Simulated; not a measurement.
**5 guesses for Hf₄Cl and where they end**

These are results of DFT PBE, scalar-relativistic, plane waves, PAW, not measurements. All cells share a 420 eV cutoff and Γ-centred k meshes spaced at most about 0.3 Å⁻¹ (about 0.25 or finer for metals, 2π included). No spin polarisation in the final relaxations.

Each guess was relaxed in cell and atoms at zero pressure, within the symmetry of its start. All energies are static (0 K, no zero-point motion). Coordination counts Hf atoms around Cl (those within 1.25 times the shortest such distance or 1.15 times the sum of covalent radii; a plus sign parts nearer from farther groups; the shortest distance is added where it is long for a bond).

```csv
guess,made from,start group,V start (Å³/atom),end group,V end (Å³/atom),coordination at the end,gap on mesh (eV),E over the lowest end (meV/atom)
1,NiHg4 type,Im-3m,20.5,Im-3m,22.5,Cl 8,0,566
2,random cell,P6/mmm,25.5,P6/mmm,25.6,Cl 2+6,0,868
3,YbGa4 type,I4/mmm,22.0,?,?,?,?,?
4,random cell,Pm-3m,21.6,Pm-3m,29.0,Cl 12+8 from 3.7 Å,0,1257
5,random cell,Fm-3m,13.8,Pm-3m,21.6,Cl 6,0,0
```

Guess 3 as it starts:

```
CELL_PARAMETERS angstrom
-2.24927 2.24927 5.44777
2.24927 -2.24927 5.44777
2.24927 2.24927 -5.44777
ATOMIC_POSITIONS crystal
Hf 0.38000 0.38000 0.00000
Hf 0.62000 0.62000 0.00000
Hf 0.75000 0.25000 0.50000
Hf 0.25000 0.75000 0.50000
Cl 0.00000 0.00000 0.00000
```

Question: Predict the end of this guess and its energy over the lowest end.

Answer: It ends in space group I4/mmm (No. 139), with a = 3.906 Å, c = 16.302 Å, 24.9 Å³/atom and no gap. It lies 0.52 eV/atom over the lowest end, above guess 5 and below guess 1. Counting Hf atoms around Cl, this end has Cl 8 from 3.3 Å and the lowest (guess 5) has Cl 6.

```
Hf Cl
1.0
    -1.95278    1.95278    8.15089
     1.95278   -1.95278    8.15089
     1.95278    1.95278   -8.15089
Hf Cl
4 1
Direct
  0.39258 0.39258 0.00000
  0.60742 0.60742 0.00000
  0.75000 0.25000 0.50000
  0.25000 0.75000 0.50000
  0.00000 0.00000 0.00000
```

Formation energies are uncorrected and refer to the elements' standard structures at the same level (Cl₂ as a molecule).

Question: Is the lowest end bound against the elements?

Answer: Too close to call: its formation energy is +0.03 eV/atom. The formation energy is too near zero to say whether this cell lies below the elements.

These runs have no spin–orbit coupling, which can matter for Hf. A magnetic state wasn't ruled out in cells without spin, among them I4/mmm, Im-3m, P6/mmm, Pm-3m at 29.0 Å³/atom. Cells relaxed within their symmetry can be saddle points. A lower structure may well exist outside this small set. Some types were kept out of the candidates beforehand, so the set may lack a known form.

Timing: 5 of the runs behind this (PBE cell relaxation; inputs of 5 atoms) took 2 to 17 min of wall time each (median 3.1 min), on one thread of AMD EPYC 7571. Launch command: `dft run input.yaml --threads 1 --pin off --max-ram 2560MiB --backend cpu --events-out ev --progress --plain --runs-dir out`. The hosts were shared, so the times are rough. The program was a development build.
